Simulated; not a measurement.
Input

```yaml
crystal:
  lattice:
    - [4.8295022228, 0.0, 0.0]
    - [-2.4147511114, 4.1824716126, 0.0]
    - [0.0, 0.0, 2.6893967768]
  atoms:
    - { symbol: W, position: [0.0, 0.0, 0.0] }
    - { symbol: W, position: [0.3333333333, 0.6666666667, 0.5] }
    - { symbol: W, position: [0.6666666667, 0.3333333333, 0.5] }
hamiltonian:
  xc: rpbe
  pseudopotentials:
    kind: paw
    paw:
      W: "pseudopotentials/W.paw"
basis:
  ecutwfc: 420
  fft_grid_basis: typed
kpoints:
  mp_grid: { grid: [9, 9, 13], shift: [0, 0, 0] }
magnetization:
  spin_polarized: false
scf:
  occupations: { method: fermi_dirac, width: 0.1 }
  lower_state_search: "off"
output:
  stress: true
```

and its output:

```
Engine: dft, x86_64-unknown-linux-gnu
Pseudopotentials: kind: paw
Pseudopotential: W, paw, valence charge 14, recommended cutoff 420 eV (normal) 
Functional definition: RPBE
  parameter kappa = 0.804
  parameter beta = 0.06672455060314922
  exchange = rpbe_x(kappa = kappa, mu = beta*pi^2/3)
  correlation = pbe_c(beta = beta)
Crystal: 3 atoms, lattice volume = 54.324 Å³
Basis set: ecut = 420 eV, 1065 PW (Γ)
Bands: 26, of which v1, the nominal top of the filled ones, is band 21 counted from 1 (20 counted from 0)
Symmetry: 24 space group operations
Space group: P6/mmm (ITA 191), of the structure as read, at distance tolerance 3.8e-5 Å
k-points: 84 of 1053
Non-local potential: W, projectors of the file, l = 0: 3, l = 1: 2, l = 2: 2, l = 3: 1
PAW form: soft (Blöchl's): semilocal exchange-correlation on the pseudo side does not see the compensation charge
PAW frozen core: W, regenerated for the run's functional, and the local potential with it (the file was generated under x = pbe(κ = 0.804, μ = 0.2195149727645171), c = pbe(β = 0.06672455060314922))
PAW one-centre angular grid: W, 590 points (default); XC on 64 Gauss nodes
Initial density: superposition of atomic densities (neutral atoms: chi_scale 0, normalization atom), corrected by the library's trained network
Initial wavefunctions: pseudopotential atomic-orbital guess
Functional: x = rpbe, c = pbe(β = 0.06672455060314922)
SCF iter   1: F=—  HF=-31190.871431 eV  |F-HF|=—  |Δ(HF+E_count)|=         —  Δρ=7.05e-3  dr2=2.07e-2  ethr=1.77e-3  ⟨swp⟩=4.9  Hψ=8627  notcnv=0
SCF iter   2: F=—  HF=-31190.869908 eV  |F-HF|=—  |Δ(HF+E_count)|=   1.52e-3  Δρ=4.04e-3  dr2=6.98e-3  ethr=4.93e-5  ⟨swp⟩=1.4  Hψ=3005  notcnv=0
SCF iter   3: F=—  HF=-31190.869257 eV  |F-HF|=—  |Δ(HF+E_count)|=   6.50e-4  Δρ=4.39e-4  dr2=7.80e-5  ethr=1.66e-5  ⟨swp⟩=2.4  Hψ=3105  notcnv=0
SCF iter   4: F=—  HF=-31190.869258 eV  |F-HF|=—  |Δ(HF+E_count)|=   6.48e-7  Δρ=7.29e-5  dr2=1.44e-6  ethr=1.86e-7  ⟨swp⟩=2.1  Hψ=3368  notcnv=0
iter 5 did not close the SCF: its close was put off for the readings that it lacked (scf_convergence_deferred on its scf_iter line)
SCF iter   5: F=-31190.869259 eV  HF=-31190.869259 eV  |F-HF|=2.15e-8  |Δ(HF+E_count)|=   4.46e-7  Δρ=1.53e-5  dr2=6.63e-8  ethr=3.42e-9  ⟨swp⟩=1.8  Hψ=2992  notcnv=0
SCF iter   6: F=-31190.869259 eV  HF=-31190.869259 eV  |F-HF|=1.06e-10  |Δ(HF+E_count)|=   2.97e-8  Δρ=1.82e-6  dr2=1.43e-9  ethr=1.58e-10  ⟨swp⟩=2.1  Hψ=7626  notcnv=0
SCF 1 converged in 6 iterations: F = -31190.869259 eV  dr2 = 1.43e-9
SCF converged after 6 iterations
Free energy (F): -31190.869259 eV
Harris-Foulkes:  -31190.869259 eV  (|F-HF|=1.06e-10)
Internal energy: -31190.743619 eV  (E = F + TS)
E sigma→0 (E₀):  -31190.806439 eV
Entropy (-TS):   -0.125640 eV (-41.880 meV/atom)
Fermi energy:    19.298140 eV
--- Per-component energies (eV) ---
  E_band       = -369.353086
  E_kinetic    = 1336.249858
  E_local      = -2096.395445  (includes V_loc(G=0)·N_el)
  E_nonlocal   = -0.076171
  E_hartree    = 735.382657
  E_xc         = -796.056930
  E_vxc        = -708.301255  (∫ρ·V_xc dr)
  E_paw        = -25724.035449  (= ΣΔE_a)
  E_vpaw       = -371.595385  (= ΣTr[D̂ρ^β])
  E_aug_tail   = -0.000184  (compensation charges beyond the density's cutoff)
  E_ewald      = -4645.759231
  E_core_change = -0.052723  (= ΣΔE_core)
  E_smearing   = -0.125640  (= −TS)
  E_closure    = 0.000000  (closes the sum)
  Σ components = -31190.869259   (vs F -31190.869259, Δ=0.00e0)
--- Stress (GPa, compression-positive) ---
      -16.308281       0.000000       0.000000
       -0.000000     -16.308281      -0.000000
        0.000000      -0.000000     -19.398506
  P = ⅓ Tr σ = -17.3384 GPa (-173.384 kbar)
```

Run time: the RPBE equation of state behind this (3 atoms in its input) took 2.9 s of wall time on 2 threads of Intel Xeon Platinum 8488C (Sapphire Rapids). The host was shared, so the time is rough. The program was a development build.
